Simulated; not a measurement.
Level of theory: DFT PBE, scalar-relativistic, plane waves, PAW. Settings: cutoff 420 eV, Γ-centred meshes spaced at most about 0.3 Å⁻¹, and about 0.25 Å⁻¹ or finer for metals (2π included), Gaussian smearing. No spin polarisation.

These are static total energies at zero pressure.

Question: Which of these relaxed structures of HfH3Cl is the lowest in energy?
1.

```xyz
5
Lattice="3.3754 0.0000 0.0000 0.0000 3.3754 0.0000 0.0000 0.0000 5.2962" Properties=species:S:1:pos:R:3 pbc="T T T"
Hf    0.0000    0.0000    3.2904
H     1.6877    0.0000    2.3687
H     0.0000    1.6877    2.3687
H     0.0000    0.0000    1.4982
Cl    1.6877    1.6877    4.7217
```

2.

```xyz
10
Lattice="1.7139 -6.3021 0.0000 1.7139 6.3021 0.0000 0.0000 0.0000 7.0768" Properties=species:S:1:pos:R:3 pbc="T T T"
Hf    0.0000    0.0000    3.5384
Hf    0.0000    0.0000    0.0000
H     1.7139   -5.3566    1.7692
H     1.7139    5.3566    5.3076
H     1.7139   -0.9573    3.9792
H     1.7139    0.9573    0.4408
H     1.7139   -0.9573    6.6360
H     1.7139    0.9573    3.0976
Cl    1.7139    4.4912    1.7692
Cl    1.7139   -4.4912    5.3076
```

3.

```xyz
10
Lattice="3.4389 0.0000 0.0000 -1.7194 2.9782 0.0000 0.0000 0.0000 11.9879" Properties=species:S:1:pos:R:3 pbc="T T T"
Hf    0.0000    1.9854    1.6775
Hf    1.7194    0.9927   10.3104
H     0.0000    1.9854   11.5074
H     0.0000    1.9854    9.6480
H     0.0000    0.0000   10.4259
H     1.7194    0.9927    0.4805
H     1.7194    0.9927    2.3399
H     0.0000    0.0000    1.5620
Cl    0.0000    1.9854    4.0209
Cl    1.7194    0.9927    7.9669
```

4.

```xyz
10
Lattice="1.5943 -5.6515 0.0000 1.5943 5.6515 0.0000 0.0000 0.0000 5.9121" Properties=species:S:1:pos:R:3 pbc="T T T"
Hf    1.5943    2.2375    4.4341
Hf    1.5943   -2.2375    1.4780
H     1.5943   -2.2277    4.4341
H     1.5943    2.2277    1.4780
H     1.5943   -3.5805    5.8019
H     1.5943    3.5805    2.8458
H     1.5943    3.5805    0.1102
H     1.5943   -3.5805    3.0662
Cl    1.5943    0.0000    0.0000
Cl    1.5943    0.0000    2.9560
```

Answer: 3. The next of these, cell 1, lies 42 meV/atom higher. Forms: cell 3 P-3m1; cell 1 P4mm; cell 2 Cmcm; cell 4 Cmcm. Counting Cl or H atoms around Hf (for each partner element, those within 1.25 times its shortest distance or 1.15 times the sum of covalent radii, where it is the nearest in units of that sum or under 1.3; a plus sign parts groups by distance over the sum of covalent radii): cell 3 has Hf 1+10; cell 1 has Hf 9; cell 2 has Hf 8; cell 4 has Hf 10. Origin: cell 1, invented, then shaken at random and relaxed again; cell 2, cell 3 and cell 4, invented.

Weakly bound directions are ill-defined at this level, which has no dispersion term (P-3m1, P4mm, Cmcm at 15.3 Å³/atom), and this can change margins and order among such cells. These runs have no spin–orbit coupling, which can matter for Hf. With hydrogen, zero-point motion can shift such differences by 10 meV/atom or more. Cells relaxed within their symmetry can be saddle points. Some structure types and database cells were kept out of the candidates from the start, so a known form may be missing.
